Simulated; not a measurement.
All-electron card of RbH

```xyz
2
Lattice="3.6219 0.0000 0.0000 0.0000 3.6219 0.0000 0.0000 0.0000 3.6219" Properties=species:S:1:pos:R:3 pbc="T T T"
Rb    0.0000    0.0000    0.0000
H     1.8110    1.8110    1.8110
```

Atoms are numbered in the order listed.

The cell was built from the CsCl type and relaxed in the same program, and has space group Pm-3m; it needn't be a known or the stable phase.

All numbers are computed: DFT, PBE, all-electron LAPW, scalar-relativistic; DFT, PBE, PAW with the program's default frozen-core files, scalar-relativistic.

For LAPW: a Γ-centred 11×11×11 k mesh, Fermi–Dirac smearing of 0.08 eV, basis error target 0.5 meV/atom, no spin polarisation. PAW takes a cutoff of 420 eV at this cell. The runs share mesh, smearing and spin set-up. Values come from LAPW unless marked.

```yaml
Band_gap: 2.30 eV, indirect from R (0.5, 0.5, 0.5) to X (0, 0.5, 0)
Smallest_direct_gap_on_the_path: 3.19 eV
Löwdin_charges_with_0.07_e_of_the_cell_spilling_out_of_the_atomic_basis_so_their_sizes_and_signs_hang_on_that_basis: Rb1 0.70, H2 -0.63 e
Bader_charges_from_the_PAW_run: Rb1 +0.75, H2 -0.75 e
Volume_per_atom: 23.76 Å³
Pressure_at_this_cell: -0.02 GPa
```

Cost: of two timed runs behind this (inputs of 2 atoms), the shorter took 7.4 s of wall time and the longer 16 s, on one thread of Intel Xeon Platinum 8259CL (Skylake/Cascade Lake). Launch command: `dft run input.yaml --threads 1 --pin off --max-ram 2048MiB --backend cpu --events-out ev --progress --plain --runs-dir out`. The hosts were shared, so the times are rough. The program was a development build.
